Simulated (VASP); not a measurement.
Crystal: SrNi2As2.

```
Sr Ni As
1.0
    -2.06870    2.06870    5.09400
     2.06870   -2.06870    5.09400
     2.06870    2.06870   -5.09400
Sr Ni As
1 2 2
Direct
  0.00000 0.00000 0.00000
  0.25000 0.75000 0.50000
  0.75000 0.25000 0.50000
  0.62973 0.62973 0.00000
  0.37027 0.37027 0.00000
```

The cell was built by a generator and needn't be a form met in nature.

```yaml
Program: VASP 6.6.1
Task: relaxation of cell and atoms
Functional: PBEsol
Potentials_or_basis: VASP PAW PBE potentials, release 64 (Sr_sv, Ni, As)
Cutoff: 600 eV
k_mesh: 9 × 9 × 9
Occupations: gaussian, width 0.1 eV
Spin: no spin polarisation
```

At the start: pressure -3.2 GPa; volume 17.44 Å³/atom.

Question: How do energy, volume and symmetry change on relaxing?

Answer: Over 14 steps the energy falls by 17.9 meV/atom and the volume is 17.19 Å³/atom (-1.5 %); space group I4/mmm (No. 139, to 0.05 Å).

Step by step:
| step | energy change (eV) | largest force (eV/Å) | pressure (GPa) | volume (Å³) |
| --- | --- | --- | --- | --- |
| 1 | 0.0000 | 0.9007 | -3.23 | 87.20 |
| 2 | -0.0552 | 0.1635 | 3.03 | 82.84 |
| 3 | -0.0638 | 0.3773 | 1.18 | 83.96 |
| 4 | -0.0821 | 0.1923 | 0.64 | 84.80 |
| 5 | -0.0893 | 0.0012 | 0.09 | 85.78 |
| 6 | -0.0893 | 0.0054 | 0.06 | 85.82 |
| 7 | -0.0895 | 0.0056 | -0.04 | 85.92 |
| 8 | -0.0895 | 0.0117 | -0.07 | 85.98 |
| 9 | -0.0895 | 0.0242 | -0.21 | 86.09 |
| 10 | -0.0895 | 0.0142 | -0.12 | 86.00 |
| 11 | -0.0896 | 0.0042 | 0.03 | 85.93 |
| 12 | -0.0896 | 0.0058 | -0.03 | 85.94 |
| 13 | -0.0896 | 0.0054 | -0.01 | 85.94 |
| 14 | -0.0896 | 0.0030 | 0.00 | 85.93 |

Final structure:
```
Sr Ni As
1.0
    -2.05820    2.05820    5.07130
     2.05820   -2.05820    5.07130
     2.05820    2.05820   -5.07130
Sr Ni As
1 2 2
Direct
  0.00000 0.00000 0.00000
  0.25000 0.75000 0.50000
  0.75000 0.25000 0.50000
  0.63796 0.63796 0.00000
  0.36204 0.36204 0.00000
```

Caveat: the PAW data sets were made with another functional, which shifts forces and pressure a little.

Timing: the PBEsol cell relaxation behind this (5 atoms in its input) took 50 min of wall time on one MPI rank of AMD EPYC 9R45 (Zen 5). Launch command: `mpirun -np 1 vasp_std > vasp.out`. The host was shared, so the time is rough.
